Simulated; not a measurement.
# Ru interstitial in YbGe2Ru2, calculated

Computed with a plane-wave PAW code (scalar-relativistic, PAW set soft_2): PBEsol, no spin polarisation, 420 eV cutoff, k-mesh 3×3×3.

The relaxed host crystal (no gap at this level of theory):

```
Yb Ru Ge
1.0
    -2.09174    2.09174    4.95829
     2.09174   -2.09174    4.95829
     2.09174    2.09174   -4.95829
Yb Ru Ge
1 2 2
Direct
  0.00000 0.00000 0.00000
  0.75000 0.25000 0.50000
  0.25000 0.75000 0.50000
  0.37147 0.37147 0.00000
  0.62853 0.62853 0.00000
```

Supercell of 25 atoms, rows of the matrix [[0,-1,-2],[1,-1,1],[-2,0,-1]] times the cell vectors; Ru interstitial at (0.083, 0.500, 0.583) in fractions of the cell above. Atoms are relaxed at the host's cell, from a start shaken by 0.05 Å near the defect.

Q: How does the lattice relax around the defect?

A: Distances from the added Ru (Å), by shell of the perfect crystal:

| shell | perfect crystal | relaxed, charge 0 |
| --- | --- | --- |
| 2 Yb | 2.12 | 2.52 |
| 2 Ge | 2.16 | 2.46 |
| 2 Ru | 2.50 | 2.64 |
| 2 Ge | 2.75 | 2.47 |

| charge | gap of the cell on the mesh (eV) |
| --- | --- |
| 0 | 0.00 |

Formation energy of the neutral defect: 2.48 eV, taking atoms from and to the elements' standard states (no corrections for gases), so it belongs to those chemical potentials alone.

Relaxed cell at charge 0:

```
YbGe2Ru2 Ru_i charge 0
1.0
    -6.2752   -2.0917    4.9583
    -2.0917    6.2752   -4.9583
     2.0917   -6.2752   -4.9583
Yb Ru Ge
5 11 10
Direct
  0.7998 0.2013 0.5997
  0.3402 0.5595 0.7818
  0.6002 0.4021 0.1993
  0.2001 0.8017 0.3996
  0.0593 0.0435 0.0171
  0.7000 0.0674 0.1652
  0.3017 0.4490 0.3487
  0.4978 0.2445 0.7446
  0.0984 0.6492 0.9452
  0.9023 0.8489 0.5443
  0.4978 0.7544 0.2545
  0.0984 0.1544 0.4504
  0.3017 0.9542 0.8538
  0.9023 0.3591 0.0545
  0.7001 0.5360 0.6338
  0.6995 0.8015 0.8992
  0.7958 0.8373 0.2318
  0.3956 0.2232 0.4257
  0.6043 0.0385 0.8394
  0.1999 0.4329 0.0308
  0.0045 0.6323 0.6254
  0.7958 0.5652 0.9597
  0.3956 0.9711 0.1735
  0.6044 0.7661 0.5670
  0.2000 0.1704 0.7683
  0.0045 0.3802 0.3733
```

Caveats: 4f shell without a U, which puts 4f levels too near the Fermi level; small supercell, so energies and levels can be off by tenths of an eV; one random start near the defect, so other minima are possible.

Wall-clock times, where recorded: PBEsol single point (25 atoms), 25 s; PBEsol cell relaxation (5 atoms), 68 s; PBEsol relaxation (26 atoms), 9.9 min. They ran on 8 threads of AMD EPYC 7R43 (Zen 3). Launch command: `dft run input.yaml --threads 8 --pin off --max-ram 14336MiB --backend cpu --events-out ev --progress --plain --runs-dir out`. Each time covers all that its run computed. The machines were shared with other jobs. The program was a development build.
